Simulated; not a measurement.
input.yaml

```yaml
crystal:
  lattice:
    - [2.5889697156, 0.0, 0.0]
    - [-1.2944848578, 2.2421135433, 0.0]
    - [0.0, 0.0, 4.7254329252]
  atoms:
    - { symbol: V, position: [0.3333333333, 0.6666666667, 0.25] }
    - { symbol: V, position: [0.6666666667, 0.3333333333, 0.75] }
hamiltonian:
  xc: blyp
  pseudopotentials:
    kind: paw
    paw:
      V: "pseudopotentials/V.paw"
basis:
  ecutwfc: 420
  fft_grid_basis: typed
kpoints:
  mp_grid: { grid: [15, 15, 8], shift: [0, 0, 0] }
magnetization:
  spin_polarized: false
scf:
  occupations: { method: fermi_dirac, width: 0.1 }
  lower_state_search: "off"
output:
  stress: true
```

Terminal output

```
Engine: dft, aarch64-unknown-linux-gnu
Pseudopotentials: kind: paw
Pseudopotential: V, paw, valence charge 13, recommended cutoff 420 eV (normal) 
Functional definition: BLYP
  parameter beta = 0.0042
  parameter a = 0.04918
  parameter b = 0.132
  parameter c = 0.2533
  parameter d = 0.349
  exchange = b88_x(beta = beta)
  correlation = lyp_c(a = a, b = b, c = c, d = d)
Crystal: 2 atoms, lattice volume = 27.430 Å³
Basis set: ecut = 420 eV, 561 PW (Γ), exchange–correlation on 36×36×64 points (8 copies of the dense FFT grid, shifted against one another)
Bands: 17, of which v1, the nominal top of the filled ones, is band 13 counted from 1 (12 counted from 0)
Symmetry: 24 space group operations
Space group: P63/mmc (ITA 194), of the structure as read, at distance tolerance 3.0e-5 Å
k-points: 135 of 1800
Non-local potential: V, projectors of the file, l = 0: 3, l = 1: 2, l = 2: 3, l = 3: 1
PAW form: soft (Blöchl's): semilocal exchange-correlation on the pseudo side does not see the compensation charge
PAW frozen core: V, regenerated for the run's functional, and the local potential with it (the file was generated under x = pbe(κ = 0.804, μ = 0.2195149727645171), c = pbe(β = 0.06672455060314922))
PAW one-centre angular grid: V, 590 points (default); XC on 64 Gauss nodes
Initial density: superposition of atomic densities (neutral atoms: chi_scale 0, normalization atom), corrected by the library's trained network
Initial wavefunctions: pseudopotential atomic-orbital guess
Functional: x = b88, c = lyp
SCF iter   1: F=—  HF=-5837.473923 eV  |F-HF|=—  |Δ(HF+E_count)|=         —  Δρ=2.44e-2  dr2=1.52e-1  ethr=1.77e-3  ⟨swp⟩=3.8  Hψ=8567  notcnv=0
SCF iter   2: F=—  HF=-5837.440239 eV  |F-HF|=—  |Δ(HF+E_count)|=   3.37e-2  Δρ=1.02e-2  dr2=2.95e-2  ethr=5.84e-4  ⟨swp⟩=2.0  Hψ=3733  notcnv=0
SCF iter   3: F=—  HF=-5837.432819 eV  |F-HF|=—  |Δ(HF+E_count)|=   7.42e-3  Δρ=1.46e-3  dr2=4.74e-4  ethr=1.14e-4  ⟨swp⟩=2.0  Hψ=3417  notcnv=0
SCF iter   4: F=—  HF=-5837.432905 eV  |F-HF|=—  |Δ(HF+E_count)|=   8.62e-5  Δρ=3.63e-4  dr2=2.07e-5  ethr=1.82e-6  ⟨swp⟩=3.0  Hψ=4651  notcnv=0
SCF iter   5: F=—  HF=-5837.432935 eV  |F-HF|=—  |Δ(HF+E_count)|=   3.04e-5  Δρ=1.18e-4  dr2=2.25e-6  ethr=7.95e-8  ⟨swp⟩=2.2  Hψ=3305  notcnv=0
SCF iter   6: F=-5837.432935 eV  HF=-5837.432935 eV  |F-HF|=2.97e-8  |Δ(HF+E_count)|=   6.12e-7  Δρ=1.64e-5  dr2=6.37e-8  ethr=3.85e-10  ⟨swp⟩=2.3  Hψ=8391  notcnv=0
SCF 1 converged in 6 iterations: F = -5837.432935 eV  dr2 = 6.37e-8
SCF converged after 6 iterations
Free energy (F): -5837.432935 eV
Harris-Foulkes:  -5837.432935 eV  (|F-HF|=2.97e-8)
Internal energy: -5837.317808 eV  (E = F + TS)
E sigma→0 (E₀):  -5837.375371 eV
Entropy (-TS):   -0.115127 eV (-57.563 meV/atom)
Fermi energy:    17.001850 eV
--- Per-component energies (eV) ---
  E_band       = -282.608547
  E_kinetic    = 673.917946
  E_local      = -1835.286554  (includes V_loc(G=0)·N_el)
  E_nonlocal   = -88.925189
  E_hartree    = 844.497145
  E_xc         = -256.804831
  E_vxc        = -324.886989  (∫ρ·V_xc dr)
  E_paw        = -2244.127165  (= ΣΔE_a)
  E_vpaw       = -396.407608  (= ΣTr[D̂ρ^β])
  E_aug_tail   = 0.000512  (compensation charges beyond the density's cutoff)
  E_ewald      = -2930.621436
  E_core_change = 0.031765  (= ΣΔE_core)
  E_smearing   = -0.115127  (= −TS)
  E_closure    = 0.000000  (closes the sum)
  Σ components = -5837.432935   (vs F -5837.432935, Δ=0.00e0)
--- Stress (GPa, compression-positive) ---
        7.117315       0.000000       0.000000
        0.000000       7.117315       0.000000
        0.000000       0.000000       6.804231
  P = ⅓ Tr σ = 7.0130 GPa (70.130 kbar)
```

The BLYP equation of state behind this (2 atoms in its input) took 2.6 s of wall time on 2 threads (processor not recorded). The program was a development build.
